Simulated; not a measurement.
Theory: DFT PBE, scalar-relativistic, plane waves, PAW. Several structures of TeO from a search were relaxed, and the powder pattern of one of them was computed from 10° to 70° in 2θ (λ = 1.5406 Å).

Cu Kα1 powder pattern (kinematic, no thermal factors).
```json
{"2θ (°)": "21.87", "relative intensity": "63"}
{"2θ (°)": "26.28", "relative intensity": "45"}
{"2θ (°)": "29.01", "relative intensity": "86"}
{"2θ (°)": "30.39", "relative intensity": "100"}
{"2θ (°)": "33.77", "relative intensity": "33"}
{"2θ (°)": "36.63", "relative intensity": "34"}
{"2θ (°)": "42.51", "relative intensity": "79"}
{"2θ (°)": "44.05", "relative intensity": "20"}
{"2θ (°)": "44.59", "relative intensity": "4"}
{"2θ (°)": "46.58", "relative intensity": "33"}
{"2θ (°)": "47.10", "relative intensity": "35"}
{"2θ (°)": "49.78", "relative intensity": "8"}
{"2θ (°)": "53.62", "relative intensity": "21"}
{"2θ (°)": "54.08", "relative intensity": "4"}
{"2θ (°)": "54.53", "relative intensity": "7"}
{"2θ (°)": "58.50", "relative intensity": "11"}
{"2θ (°)": "60.13", "relative intensity": "10"}
{"2θ (°)": "63.23", "relative intensity": "7"}
{"2θ (°)": "64.13", "relative intensity": "13"}
{"2θ (°)": "64.55", "relative intensity": "13"}
{"2θ (°)": "64.78", "relative intensity": "7"}
{"2θ (°)": "65.22", "relative intensity": "7"}
{"2θ (°)": "66.46", "relative intensity": "27"}
{"2θ (°)": "66.61", "relative intensity": "15"}
{"2θ (°)": "68.86", "relative intensity": "19"}
```

Problem. Which structure gives it?
A.

```
Te O
1.0
     1.57639   -4.06067    0.00000
     1.57639    4.06067    0.00000
     0.00000    0.00000    6.15025
Te O
2 2
Direct
  0.04803 0.95197 0.25000
  0.95197 0.04803 0.75000
  0.28109 0.71891 0.25000
  0.71891 0.28109 0.75000
```

B.

```
Te O
1.0
     8.12524    0.00000    0.00000
     0.00000    4.13267    0.00000
     0.00000    0.00000    4.71704
Te O
4 4
Direct
  0.92056 0.75000 0.81384
  0.57944 0.25000 0.31384
  0.07944 0.25000 0.18616
  0.42056 0.75000 0.68616
  0.70742 0.75000 0.98656
  0.79258 0.25000 0.48656
  0.29258 0.25000 0.01344
  0.20741 0.75000 0.51344
```

C.

```
Te O
1.0
     3.18894    0.00000    0.00000
     0.00000    3.18894    0.00000
     0.00000    0.00000    4.06434
Te O
1 1
Direct
  0.00000 0.00000 0.00000
  0.00000 0.00000 0.50000
```

Solution. A. Its strongest line, at 2θ = 30.39°, has d = λ/(2 sin θ) = 2.939 Å and is the (1 1 0) reflection of the conventional Cmcm cell with a = 3.153 Å, b = 8.121 Å, c = 6.150 Å. The others have their strongest lines at 28.0° (P4/mmm); 28.7° (Pnma). In energy it lies 96 meV/atom above the lowest of those shown.

These are computed cells and needn't be stable.

Time and hardware: 3 of the runs behind this (PBE cell relaxation; inputs of 2 to 8 atoms) took 3.1 to 12 min of wall time each, on one thread of Arm Neoverse N1. Launch command: `dft run input.yaml --threads 1 --pin off --max-ram 2560MiB --backend cpu --events-out ev --progress --plain --runs-dir out`. The hosts were shared, and the program was a development build.
